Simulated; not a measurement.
Input and command of a plane-wave DFT calculation:

```yaml
crystal:
  lattice:
    - [0.0, 6.1822702139, 6.3155925811]
    - [3.8907856018, 0.0, 6.3155925811]
    - [3.8907856018, 6.1822702139, 0.0]
  atoms:
    - { symbol: Be, position: [0.0, 0.5, 0.5] }
    - { symbol: Be, position: [0.5, 0.0, 0.0] }
    - { symbol: F, position: [0.0018129472, 0.3433796853, 0.6566203147] }
    - { symbol: F, position: [0.6566203147, 0.9981870528, 0.0018129472] }
    - { symbol: F, position: [0.9981870528, 0.6566203147, 0.3433796853] }
    - { symbol: F, position: [0.3433796853, 0.0018129472, 0.9981870528] }
basis:
  ecutwfc: 420
kpoints:
  mp_grid: { grid: [4, 4, 4] }
hamiltonian:
  xc: pbe
scf:
  occupations: { method: gaussian, width: 0.02 }
output:
  forces: true
  stress: true
  eigenvalues: true
  write_density: true
  write_potential: true
  elf: true
  volumetric_format: npy
relax:
  adjacent_minimum: "off"
  f_tol: 0.01
  max_steps: 80
  cell: { stress_tol: 0.05 }
```

```bash
dft run input.yaml --threads 1 --pin off --max-ram 2560MiB --backend cpu --events-out ev --progress --plain --runs-dir out
```

Processor: Arm Neoverse V1, 1 thread, on a host shared with other jobs.

Problem. How long does it run, and how much memory does it take?

Solution. About 17 s on 1 thread of Arm Neoverse V1 (shared host), peak memory 0.5 GiB. It solves 22 bands at 18 k points (the mesh reduced by the symmetry that the task leaves, which can be less than the crystal's) with about 5933 plane waves (on the last cell), in 11 SCF iterations over 2 ionic steps.
